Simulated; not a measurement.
An input:

```yaml
crystal:
  lattice:
    - [4.6547550904, 0.0, 0.0]
    - [0.0, 4.6547550904, 0.0]
    - [0.0, 0.0, 4.6547550904]
  atoms:
    - { symbol: Cu, position: [1.0, 1.0, 0.0] }
    - { symbol: Cu, position: [0.5, 0.5, 0.5] }
    - { symbol: Cu, position: [0.25, 0.0, 0.5] }
    - { symbol: Cu, position: [0.75, 0.0, 0.5] }
    - { symbol: Cu, position: [0.5, 0.25, 0.0] }
    - { symbol: Cu, position: [0.5, 0.75, 0.0] }
    - { symbol: Cu, position: [0.0, 0.5, 0.25] }
    - { symbol: Cu, position: [0.0, 0.5, 0.75] }
hamiltonian:
  xc: revpbe
  pseudopotentials:
    kind: paw
    paw:
      Cu: "pseudopotentials/Cu.paw"
basis:
  ecutwfc: 420
  fft_grid_basis: typed
kpoints:
  mp_grid: { grid: [7, 7, 7], shift: [0, 0, 0] }
magnetization:
  spin_polarized: false
scf:
  occupations: { method: fermi_dirac, width: 0.1 }
```

Output

```
Engine: dft, aarch64-unknown-linux-gnu
Pseudopotentials: kind: paw
Pseudopotential: Cu, paw, valence charge 19, recommended cutoff 420 eV (normal) 
Functional definition: revPBE
  parameter kappa = 1.245
  parameter beta = 0.06672455060314922
  exchange = pbe_x(kappa = kappa, mu = beta*pi^2/3)
  correlation = pbe_c(beta = beta)
Crystal: 8 atoms, lattice volume = 100.853 Å³
Basis set: ecut = 420 eV, 1935 PW (Γ)
Bands: 85, of which v1, the nominal top of the filled ones, is band 76 counted from 1 (75 counted from 0)
Symmetry: 48 space group operations
Space group: Pm-3n (ITA 223), of the structure as read, at distance tolerance 4.7e-5 Å
k-points: 20 of 343
Non-local potential: Cu, projectors of the file, l = 0: 3, l = 1: 2, l = 2: 3, l = 3: 1
PAW form: soft (Blöchl's): semilocal exchange-correlation on the pseudo side does not see the compensation charge
PAW frozen core: Cu, regenerated for the run's functional, and the local potential with it (the file was generated under x = pbe(κ = 0.804, μ = 0.2195149727645171), c = pbe(β = 0.06672455060314922))
PAW one-centre angular grid: Cu, 590 points (default); XC on 64 Gauss nodes
Initial density: superposition of atomic densities (neutral atoms: chi_scale 0, normalization atom), corrected by the library's trained network
Initial wavefunctions: pseudopotential atomic-orbital guess
Functional: x = revpbe(κ = 1.245, μ = 0.2195149727645171), c = pbe(β = 0.06672455060314922)
SCF iter   1: F=—  HF=-53030.284019 eV  |F-HF|=—  |Δ(HF+E_count)|=         —  Δρ=8.90e-3  dr2=4.17e-2  ethr=1.77e-3  ⟨swp⟩=4.7  Hψ=5009  notcnv=0  defer=14
SCF iter   2: F=—  HF=-53030.276758 eV  |F-HF|=—  |Δ(HF+E_count)|=   7.26e-3  Δρ=1.11e-3  dr2=6.76e-4  ethr=2.75e-5  ⟨swp⟩=2.0  Hψ=2918  notcnv=0  defer=15
SCF iter   3: F=—  HF=-53030.276379 eV  |F-HF|=—  |Δ(HF+E_count)|=   3.79e-4  Δρ=1.11e-3  dr2=7.94e-4  ethr=4.45e-7  ⟨swp⟩=2.0  Hψ=2606  notcnv=0  defer=15
SCF iter   4: F=—  HF=-53030.276175 eV  |F-HF|=—  |Δ(HF+E_count)|=   2.04e-4  Δρ=1.31e-4  dr2=1.01e-5  ethr=4.45e-7  ⟨swp⟩=2.3  Hψ=2317  notcnv=0  defer=15
SCF iter   5: F=—  HF=-53030.276202 eV  |F-HF|=—  |Δ(HF+E_count)|=   2.62e-5  Δρ=5.41e-5  dr2=2.05e-6  ethr=6.64e-9  ⟨swp⟩=2.0  Hψ=3156  notcnv=0  defer=15
SCF iter   6: F=—  HF=-53030.276202 eV  |F-HF|=—  |Δ(HF+E_count)|=   1.45e-7  Δρ=4.92e-5  dr2=1.96e-6  ethr=1.35e-9  ⟨swp⟩=2.0  Hψ=3188  notcnv=0  defer=15
SCF iter   7: F=—  HF=-53030.276202 eV  |F-HF|=—  |Δ(HF+E_count)|=   3.10e-7  Δρ=9.91e-6  dr2=1.09e-7  ethr=1.29e-9  ⟨swp⟩=2.0  Hψ=2379  notcnv=0  defer=15
SCF iter   8: F=-53030.276202 eV  HF=-53030.276202 eV  |F-HF|=7.79e-10  |Δ(HF+E_count)|=   7.38e-9  Δρ=2.05e-6  dr2=3.19e-9  ethr=6.58e-11  ⟨swp⟩=2.7  Hψ=3371  notcnv=0
SCF 1 converged in 8 iterations: F = -53030.276202 eV  dr2 = 3.19e-9
SCF converged after 8 iterations
Free energy (F): -53030.276202 eV
Harris-Foulkes:  -53030.276202 eV  (|F-HF|=7.79e-10)
Internal energy: -53030.202384 eV  (E = F + TS)
E sigma→0 (E₀):  -53030.239293 eV
Entropy (-TS):   -0.073817 eV (-9.227 meV/atom)
Fermi energy:    15.588603 eV
--- Per-component energies (eV) ---
  E_band       = -3041.006496
  E_kinetic    = 2394.029665
  E_local      = -33485.753466  (includes V_loc(G=0)·N_el)
  E_nonlocal   = 3127.436836
  E_hartree    = 14736.063268
  E_xc         = -712.586176
  E_vxc        = -918.256582  (∫ρ·V_xc dr)
  E_paw        = -13343.446302  (= ΣΔE_a)
  E_vpaw       = -3630.595364  (= ΣTr[D̂ρ^β])
  E_aug_tail   = 0.002212  (compensation charges beyond the density's cutoff)
  E_ewald      = -25745.708796
  E_core_change = -0.239625  (= ΣΔE_core)
  E_smearing   = -0.073817  (= −TS)
  E_closure    = 0.000000  (closes the sum)
  Σ components = -53030.276202   (vs F -53030.276202, Δ=0.00e0)
```

Launched by

```sh
dft run input.yaml --threads 4 --pin off --max-ram 8192MiB --backend cpu --events-out ev --progress --plain --runs-dir out
```

On 4 threads of Arm Neoverse V2 (shared host) this took about 2.1 s of wall time and 7.8 s of CPU time, with 0.52 GiB at the peak.
